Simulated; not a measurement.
Relaxing Sn2Ir

All numbers below come from DFT PBE, scalar-relativistic, plane waves, PAW. Cutoff 420 eV, Γ-centred k mesh, Gaussian smearing, no spin polarisation in the final step.

Sn2Ir was placed on the cuprite structure type (Pn-3m, No. 224), with Ir in place of O, Sn in place of Cu, at a guessed volume.

```xyz
6
Lattice="5.1354 0.0000 0.0000 0.0000 5.1354 0.0000 0.0000 0.0000 5.1354" Properties=species:S:1:pos:R:3 pbc="T T T"
Sn    1.2839    1.2839    1.2839
Sn    1.2839    3.8516    3.8516
Sn    3.8516    3.8516    1.2839
Sn    3.8516    1.2839    3.8516
Ir    0.0000    0.0000    0.0000
Ir    2.5677    2.5677    2.5677
```

Cell and atoms relax at zero pressure; the relaxation can't lower the symmetry of the start. After a coarse first stage the cell is made exact in the group found at 0.06 Å.

Formation energies are uncorrected and refer to the elements' standard structures at the same level.

Q: Describe the relaxed structure.

A: It keeps Pn-3m (No. 224). The result has the cuprite structure. Conventional cell: a = 5.787 Å. Around Sn lie 2 Ir at 2.51 Å; around Ir lie 4 Sn at 2.51 Å.

```cif
data_structure
_symmetry_space_group_name_H-M 'Pn-3m:1'
_symmetry_Int_Tables_number 224
_cell_length_a 5.7873
_cell_length_b 5.7873
_cell_length_c 5.7873
_cell_angle_alpha 90.000
_cell_angle_beta 90.000
_cell_angle_gamma 90.000
_cell_volume 193.84
loop_
_atom_site_label
_atom_site_type_symbol
_atom_site_symmetry_multiplicity
_atom_site_Wyckoff_symbol
_atom_site_fract_x
_atom_site_fract_y
_atom_site_fract_z
_atom_site_occupancy
Sn1 Sn 4 b 0.25000 0.25000 0.25000 1
Ir1 Ir 2 a 0.00000 0.00000 0.00000 1
```

Q: What are its volume, energy, density and gap?

A: The volume per atom is 32.31 Å³ and the density is 7.36 g/cm³. The energy over the elements is 0.38 eV/atom. The gap on the 8×8×8 mesh is 0 eV (a metal).

The final run used a 8×8×8 mesh on its 6-atom cell and 0.10 eV smearing. For metals, differences of a few meV/atom aren't resolved. Spin–orbit coupling is left out. Symmetry constrained the relaxation, so the result can be a saddle point. The steps took of the order of 2.2 core-minutes in all.